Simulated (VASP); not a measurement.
# PbTe: G0W0 on PBE

PbTe, Fm-3m (no. 225), 2 atoms in the cell. PBE, GW; PAW potentials Pb_d_GW, Te_GW (PBE set).

GW scheme: G0W0; Iterations: 1; Orbital cutoff (eV): 250; Response cutoff (eV): 150; Empty bands, in units of the plane waves under the response cutoff: 1.5; Frequency points: 96.

## Input

INCAR.step1:
```
PREC = Accurate
ENCUT = 250
ISMEAR = 0
SIGMA = 0.05
LASPH = T
LREAL = F
GGA = PE
ALGO = Normal
EDIFF = 1E-8
NELM = 150
LWAVE = T
LCHARG = F
```

INCAR.step2, as INCAR.step1 but for:
```
- ALGO = Normal
- NELM = 150
+ ALGO = Exact
+ NELM = 1
+ ISTART = 1
+ NBANDS = 432
+ LOPTICS = T
```

INCAR.step3:
```
PREC = Accurate
ENCUT = 250
ISMEAR = 0
SIGMA = 0.05
LASPH = T
LREAL = F
GGA = PE
ALGO = EVGW0
NBANDS = 432
NBANDSGW = 15
ENCUTGW = 150
NOMEGA = 96
PRECFOCK = Fast
ISTART = 1
LWAVE = F
LCHARG = F
NELMGW = 1
OMEGAMAX = 20
```

KPOINTS:
```
k-points
0
Gamma
  4 4 4
```

POSCAR:
```
TePb
1.0
    0.0000000000      3.2310000000      3.2310000000
    3.2310000000      0.0000000000      3.2310000000
    3.2310000000      3.2310000000      0.0000000000
Pb Te
1 1
Direct
    0.0000000000      0.0000000000      0.0000000000
    0.5000000000      0.5000000000      0.5000000000
```

Commands (each step's output is kept before the next begins):
```
cat potpaw_PBE.64/Pb_d_GW/POTCAR potpaw_PBE.64/Te_GW/POTCAR > POTCAR
cp INCAR.step1 INCAR
mpirun -np 4 vasp_std > vasp.out
cp INCAR.step2 INCAR
mpirun -np 4 vasp_std > vasp.out
cp INCAR.step3 INCAR
mpirun -np 4 vasp_std > vasp.out
```

## Result

- Quasiparticle gap on the mesh (eV): 1.07
- Gap of the starting point on the mesh (eV): 0.73
- Quasiparticle gap at the zone centre (eV): 5.46
- Starting gap at the zone centre (eV): 5.42
- Correction of the gap between the band edges on the mesh (eV): 0.34
- Shift of the valence top (eV): -0.75
- Shift of the conduction bottom (eV): -0.41
- Z of the valence top at the zone centre: 0.72

Levels near the gap:

| k point | band | start (eV) | quasiparticle (eV) |
|---|---|---|---|
| 0 0 0 | 8 | -1.57 | -2.46 |
| 0 0 0 | 9 | 2.69 | 2.13 |
| 0 0 0 | 10 | 2.69 | 2.13 |
| 0 0 0 | 11 | 2.69 | 2.13 |
| 0 0 0 | 12 | 8.11 | 7.59 |
| 0 0 0 | 13 | 8.11 | 7.59 |
| 0 0 0 | 14 | 8.11 | 7.59 |
| 0 0 0 | 15 | 9.86 | 9.23 |
| 0.5 0 0 | 8 | -4.56 | -5.57 |
| 0.5 0 0 | 9 | 3.15 | 2.53 |
| 0.5 0 0 | 10 | 3.15 | 2.53 |
| 0.5 0 0 | 11 | 4.04 | 3.29 |
| 0.5 0 0 | 12 | 4.77 | 4.36 |
| 0.5 0 0 | 13 | 5.30 | 4.73 |
| 0.5 0 0 | 14 | 5.30 | 4.73 |
| 0.5 0 0 | 15 | 12.43 | 12.00 |

Limits: spin-orbit coupling is left out, which can change the gap by several tenths of an eV or more with Pb and Te.

VASP 6.6.1 took 230 s on 4 cores (Intel Xeon Platinum 8259CL @ 2.50GHz (Skylake/Cascade Lake)), a shared host.
